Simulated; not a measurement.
What a trial cell of Au₂S relaxes into

Computed with DFT PBE, scalar-relativistic, plane waves, PAW.

Au₂S was placed on the rutile structure type (P4_2/mnm, No. 136), with S in place of Ti, Au in place of O, at a guessed volume.

Input of the last, converged step (default PAW datasets):

```yaml
crystal:
  lattice:
    - [6.2198219674, 0.0, 0.0]
    - [0.0, 6.2198219674, 0.0]
    - [0.0, 0.0, 3.3709985733]
  atoms:
    - { symbol: S, position: [0.0, 0.0, 0.0] }
    - { symbol: S, position: [0.5, 0.5, 0.5] }
    - { symbol: Au, position: [0.2777674378, 0.2777674378, 0.0] }
    - { symbol: Au, position: [0.2222325622, 0.7777674378, 0.5] }
    - { symbol: Au, position: [0.7222325622, 0.7222325622, 0.0] }
    - { symbol: Au, position: [0.7777674378, 0.2222325622, 0.5] }
basis:
  ecutwfc: 420
kpoints:
  mp_grid: { grid: [6, 6, 12] }
hamiltonian:
  xc: pbe
scf:
  occupations: { method: gaussian, width: 0.1 }
output:
  forces: true
  stress: true
  eigenvalues: true
relax:
  adjacent_minimum: "off"
  f_tol: 0.01
  max_steps: 80
  cell: { stress_tol: 0.05 }
```

Launched as:

```bash
dft run input.yaml --threads 1 --pin off --max-ram 2560MiB --backend cpu --events-out ev --progress --plain --runs-dir out
```

Time: 2.1 min on 1 thread of Arm Neoverse V2 (shared host), peak memory 0.6 GiB.

The program printed at the end:

```
SCF converged after 5 iterations
Free energy (F): -54399.397733 eV
Harris-Foulkes:  -54399.397733 eV  (|F-HF|=4.37e-11)
Internal energy: -54399.394935 eV  (E = F + TS)
E sigma→0 (E₀):  -54399.396334 eV
Entropy (-TS):   -0.002798 eV (-0.466 meV/atom)
Fermi energy:    12.178663 eV
--- Per-component energies (eV) ---
  E_band       = -1386.697129
  E_kinetic    = 2632.094468
  E_local      = -9991.298689  (includes V_loc(G=0)·N_el)
  E_nonlocal   = 358.106436
  E_hartree    = 4172.678166
  E_xc         = -1101.461644
  E_vxc        = -1269.107042  (∫ρ·V_xc dr)
  E_paw        = -40030.614184  (= ΣΔE_a)
  E_vpaw       = -1461.854086  (= ΣTr[D̂ρ^β])
  E_aug_tail   = 0.005664  (compensation charges beyond the density's cutoff)
  E_ewald      = -10438.905151
  E_smearing   = -0.002798  (= −TS)
  E_closure    =  0.000000  (closes the sum)
  Σ components = -54399.397733   (vs F -54399.397733, Δ=0.00e0)
--- Forces (eV/Å), atoms counted from 1 ---
  atom   1  S      0.00000000     0.00000000     0.00000000
  atom   2  S      0.00000000     0.00000000     0.00000000
  atom   3  Au    -0.00012445    -0.00012445     0.00000000
  atom   4  Au     0.00012445    -0.00012445     0.00000000
  atom   5  Au     0.00012445     0.00012445     0.00000000
  atom   6  Au    -0.00012445     0.00012445     0.00000000
  max |Σ_I F_I| component: 1.19e-18 eV/Å
--- Stress (GPa, compression-positive) ---
        0.004646       0.000000       0.000000
        0.000000       0.004646       0.000000
        0.000000       0.000000       0.004694
  P = ⅓ Tr σ = 0.0047 GPa (0.047 kbar)
--- Relaxed structure (5 steps of the walk, 5 accepted, 1 SCFs on fresh bases) ---
  F+E_penalty+E_count = -54399.39773272 eV   max|allowed force component| = 1.245e-4 eV/Å   (the final SCF, on the basis selected at the relaxed cell)
  cell:  # Å, volume = 129.6860 Å³
    - [6.255176, 0.000000, 0.0]
    - [0.000000, 6.255176, 0.0]
    - [0.0, 0.0, 3.314469]
  atoms:
    - { symbol: S, position: [0.000000, 0.000000, 0.0] }
    - { symbol: S, position: [0.5, 0.5, 0.5] }
    - { symbol: Au, position: [0.276328, 0.276328, 0.0] }
    - { symbol: Au, position: [0.223672, 0.776328, 0.5] }
    - { symbol: Au, position: [0.723672, 0.723672, 0.0] }
    - { symbol: Au, position: [0.776328, 0.223672, 0.5] }
```

Absolute energies hang on the potentials; compare differences alone.

The result has space group P4_2/mnm (No. 136). S has 6 Au at 2.44–2.58 Å; Au has 3 S at 2.44–2.58 Å.

Against the elements it lies at 0.34 eV/atom. Formation energies are uncorrected and refer to the elements' standard structures at the same level.

The k mesh leaves about 4 meV/atom of noise in metals. Spin–orbit coupling is left out.

A structure relaxed within its symmetry needn't be a true minimum.